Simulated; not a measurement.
**An added O started as a split pair with an O atom in β-Ga2O3, 121 atoms, charge 0 (first site at 0.496, 0.333, 0.628 in fractions of the cell)**

All numbers come from an electronic-structure code (PAW, plane waves, no spin–orbit coupling) at the single k point (¼, ¼, ¼) without its symmetry partners. The atoms were relaxed with PBEsol in a fixed cell; other functionals are single points on those atoms unless said otherwise. The valence top and gap of the host come from its small cell on a dense mesh, with the band extrema sought between the mesh points, lined up by the mean potential, PBEsol gap 2.22 eV, HSE06 gap 4.12 eV.

Relaxed structure:

```
Ga O
1.0
    12.27748    0.00000    0.00088
     0.00000    9.14177    0.00000
    -2.75718    0.00000   11.28915
Ga O
48 73
Cartesian
  4.7626 1.5337 1.1624
  3.0807 1.2942 6.7432
  4.7591 4.5750 1.1656
  3.2474 4.6066 6.7833
  4.7655 7.6204 1.1666
  3.3666 7.5667 6.8091
  1.5196 1.5215 1.7823
  0.0768 1.5181 7.4679
  1.5149 4.5718 1.7837
  0.1146 4.5846 7.4456
  1.5116 7.6155 1.7818
  0.1248 7.6205 7.4341
  0.0355 0.0030 4.5003
  -1.3929 9.1322 10.1548
  0.0387 3.0474 4.5052
  -1.3865 3.0513 10.1568
  0.0235 6.0961 4.4984
  -1.3793 6.1056 10.1486
  10.8885 0.0014 1.1539
  9.4711 9.1354 6.7968
  10.8918 3.0474 1.1537
  9.5537 3.0566 6.7725
  10.8898 6.0989 1.1566
  9.4842 6.1041 6.7964
  7.6663 0.0106 1.7682
  6.2506 0.0092 7.4120
  7.6704 3.0523 1.7569
  6.5035 3.0566 7.3837
  7.6709 6.0990 1.7720
  6.2824 6.0751 7.4010
  3.2647 9.1137 3.8349
  1.8325 9.1380 9.5479
  3.2754 3.0447 3.8479
  1.8381 3.0616 9.5593
  3.2515 6.0823 3.8673
  1.8492 6.1028 9.5303
  6.1703 1.5223 4.4830
  4.7659 1.5478 10.1093
  6.1939 4.5639 4.4921
  4.7890 4.5859 10.1258
  6.1620 7.6093 4.4872
  4.7597 7.6351 10.1315
  9.3993 1.5223 3.8593
  8.0016 1.5145 9.5303
  9.3991 4.5768 3.8615
  8.0066 4.5947 9.5426
  9.4016 7.6239 3.8633
  7.9808 7.6238 9.5111
  2.8637 1.4959 4.9634
  1.4722 1.5283 10.6956
  2.8320 4.5530 5.0069
  1.4679 4.5888 10.6970
  2.8868 7.6013 5.0273
  1.4993 7.6193 10.6903
  3.4187 1.5206 2.4598
  1.9151 1.4554 8.1780
  3.4155 4.5731 2.4710
  1.9725 4.6200 8.1575
  3.4227 7.6093 2.4706
  2.0223 7.6135 8.1216
  -0.9606 1.5244 4.2092
  -2.3680 1.5220 9.8600
  -0.9617 4.5673 4.2053
  -2.3682 4.5801 9.8626
  -0.9587 7.6256 4.2061
  -2.3906 7.6168 9.8667
  1.8783 9.1374 0.6277
  0.5442 0.0156 6.2769
  1.8736 3.0490 0.6306
  0.4901 3.0406 6.2946
  1.8754 6.0974 0.6279
  0.5103 6.0980 6.2738
  9.0346 9.1416 5.0152
  7.6213 0.0036 10.6762
  9.0460 3.0459 5.0136
  7.6435 3.0497 10.6686
  9.0590 6.1070 5.0122
  7.6208 6.1077 10.6822
  1.3579 9.1290 3.1719
  -0.0743 9.1089 8.8393
  1.3601 3.0430 3.1769
  -0.0562 3.0575 8.8443
  1.3543 6.0956 3.1771
  -0.0570 6.1167 8.8348
  9.5590 9.1414 2.4661
  8.1567 0.0014 8.1250
  9.5621 3.0459 2.4636
  8.2567 3.0470 8.1322
  9.5630 6.1045 2.4682
  8.1724 6.1135 8.1305
  5.7501 0.0064 1.4458
  4.3230 9.1178 7.0600
  5.7595 3.0552 1.4204
  3.7731 2.8524 7.4293
  5.7518 6.0965 1.4588
  4.3505 6.0560 7.1078
  5.1696 9.1388 4.2009
  3.7671 0.0203 9.8353
  5.2092 3.0472 4.0780
  3.7460 3.0745 9.9498
  5.1639 6.0747 4.2288
  3.7739 6.1014 9.8548
  8.0308 1.5262 0.5981
  6.7415 1.4795 6.2355
  8.0467 4.5842 0.6096
  6.8776 4.6389 6.2087
  8.0134 7.6271 0.6145
  6.6229 7.6193 6.2688
  7.5079 1.5230 3.1629
  6.1077 1.5592 8.7859
  7.5154 4.5754 3.1599
  6.1373 4.5716 8.8108
  7.4976 7.6177 3.1758
  6.0899 7.6304 8.8126
  11.8838 1.5228 1.4423
  10.4849 1.5077 7.0899
  11.8809 4.5737 1.4414
  10.4998 4.5919 7.0924
  11.8801 7.6215 1.4450
  10.4912 7.6262 7.0818
  4.8490 3.3773 6.5779
```

Chemical potentials μ are those of reference phases of the elements at zero temperature by the same functional (the usual solids, diamond for C, grey Sn, and the molecules H2, N2, O2, F2, Cl2, Br2 and S8).

```
functional  E(defect) − E(host) − Σ nμ + q·E_VBM (eV)  monopole (eV)  alignment (eV)  formation energy at E_F = VBM (eV)  moment (μB)             wall time, shared host
    PBEsol                                       2.76           0.00            0.00                                2.76  0 (no spin)  11 s on NVIDIA GB200 (relaxation)
```

Problem. Estimate the formation energy and moment that HSE06 gives on these atoms.

Solution. 3.23 eV at E_F = VBM, moment 0 (no spin).

HSE06 one-electron levels near the gap (the ten most localised at most), from the host's valence top:

| level (eV) | spin | filling | atoms sharing it | element of the atom with most weight |
| --- | --- | --- | --- | --- |
| -0.28 | both | 2.00 | 24.5 | O |
| -0.26 | both | 2.00 | 18.0 | O |
| -0.22 | both | 2.00 | 39.7 | spread |
| -0.19 | both | 2.00 | 44.0 | spread |
| -0.15 | both | 2.00 | 42.6 | spread |
| -0.13 | both | 2.00 | 43.0 | spread |
| -0.11 | both | 2.00 | 35.6 | O |
| -0.08 | both | 2.00 | 40.9 | spread |
| 0.00 | both | 2.00 | 10.6 | O |
| 0.45 | both | 2.00 | 6.0 | O |

All elements are taken at their own reference at once; growth conditions shift these energies, within the limits that competing phases set.

One k point and a cell of this size can leave errors of several tenths of an eV in such numbers.
